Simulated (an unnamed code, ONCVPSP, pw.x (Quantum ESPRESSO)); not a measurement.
From atom to crystal: ONCV potential for H (Z = 1)

| Quantity | Value |
| --- | --- |
| Element | hydrogen |
| Generator | ONCVPSP 4.0.1.1 (patched build) |
| Type | optimised norm-conserving Vanderbilt (ONCV) |
| Functional | LDA (Perdew-Wang 92) |
| Relativity | scalar-relativistic |
| Frozen core | none |
| Valence charge | 1 |
| Reference configuration | 1s1 |
| Partial waves | 1s: rc 1.35 bohr, ncon 3, nbas 8, qcut 6 1/bohr, 2 projectors, debl 2.1 Ha; p scattering state at 0.08 Ha: rc 1.10 bohr, ncon 4, nbas 8, qcut 7.7 1/bohr, 2 projectors, debl 2.9 Ha |
| Local potential | polynomial inside 0.80 bohr (lpopt 5, dvloc0 -1 Ha) |
| Core correction | none |

Atomic tests: cutoffs needed: 11 Ha and 15 Ha (the cutoffs (Ha) at which the residual kinetic energy of the hardest occupied pseudo-wave falls to 1 and 0.1 mHa per electron); ghost test: ghosts flagged at negative energy: s at -2300.6 eV; no localised positive-energy state flagged; a true bound ghost makes a file unfit for plane-wave use.

Crystal test: bcc H in pw.x 7.5, no spin, 18³ k-points, Fermi–Dirac smearing 0.01 Ry, cutoffs 35/140 Ry. The lattice is a test structure that the element need not adopt, and mesh and smearing are coarse.

pw.x input:

```
&control
  calculation='scf', prefix='x', pseudo_dir='./', outdir='./tmp', tstress=.true., disk_io='none'
/
&system
  ibrav=0, nat=1, ntyp=1, ecutwfc=35, ecutrho=140, nbnd=7,
  occupations='smearing', smearing='fd', degauss=0.01
/
&electrons
  conv_thr=1e-09, mixing_beta=0.4, electron_maxstep=70
/
ATOMIC_SPECIES
H 1.0 H.UPF
CELL_PARAMETERS angstrom
  -0.90592795 0.90592795 0.90592795
  0.90592795 -0.90592795 0.90592795
  0.90592795 0.90592795 -0.90592795
ATOMIC_POSITIONS crystal
H 0.0000 0.0000 0.0000
K_POINTS automatic
18 18 18 0 0 0
```

```bash
pw.x < H.scf.in > H.scf.out
```

Task: How does the run end?

Result: It converges; the pressure is -109939.29 GPa against -2.42 GPa from all-electron LAPW. The pseudo pressure rises with volume over the whole range, a mechanical instability. Note: ghosts flagged at negative energy: s at -2300.6 eV; no localised positive-energy state flagged. A true bound ghost makes a file unfit for plane-wave use. A pressure error of this size marks a broken potential; the numbers have no physical meaning. The log shows:

```
Message from routine setup:
     using ibrav=0 with symmetry is DISCOURAGED, use correct ibrav instead
     lattice parameter (alat)  =       2.9652  a.u.
     unit-cell volume          =      20.0695 (a.u.)^3
     number of electrons       =         1.00
     number of Kohn-Sham states=            7
     kinetic-energy cutoff     =      35.0000  Ry
     charge density cutoff     =     140.0000  Ry
     scf convergence threshold =      1.0E-09
     Exchange-correlation= SLA  PW   NOGX NOGC
     number of k points=   195  Fermi-Dirac smearing, width (Ry)=  0.0100
     iteration #  1     ecut=    35.00 Ry     beta= 0.40
     total energy              =     -64.14174145 Ry
     estimated scf accuracy    <       0.18811566 Ry
     iteration #  2     ecut=    35.00 Ry     beta= 0.40
     total energy              =     -64.13613698 Ry
     estimated scf accuracy    <       0.06779914 Ry
     iteration #  3     ecut=    35.00 Ry     beta= 0.40
     total energy              =     -64.13625973 Ry
     estimated scf accuracy    <       0.00000197 Ry
     iteration #  4     ecut=    35.00 Ry     beta= 0.40
     total energy              =     -64.13625956 Ry
     estimated scf accuracy    <       0.00000103 Ry
     iteration #  5     ecut=    35.00 Ry     beta= 0.40
     the Fermi energy is  -811.2445 ev
!    total energy              =     -64.13625955 Ry
     estimated scf accuracy    <          1.3E-11 Ry
     smearing contrib. (-TS)   =      -0.00033013 Ry
     The total energy is F=E-TS. E is the sum of the following terms:
     one-electron contribution =     -62.36663893 Ry
     hartree contribution      =       0.28308404 Ry
     xc contribution           =      -0.98948673 Ry
     ewald contribution        =      -1.06288780 Ry
     convergence has been achieved in   5 iterations
          total   stress  (Ry/bohr**3)                   (kbar)     P= -1099392.95
     Message from routine punch:
     Nothing written, as per user request (disk_io='none')
```

One of the runs behind this, made with ONCVPSP, took 1.8 s of wall time on one thread of Arm Neoverse V1. Launch command: `oncvpsp.x < H.dat > H.out`. The machine was shared, so the time is rough.
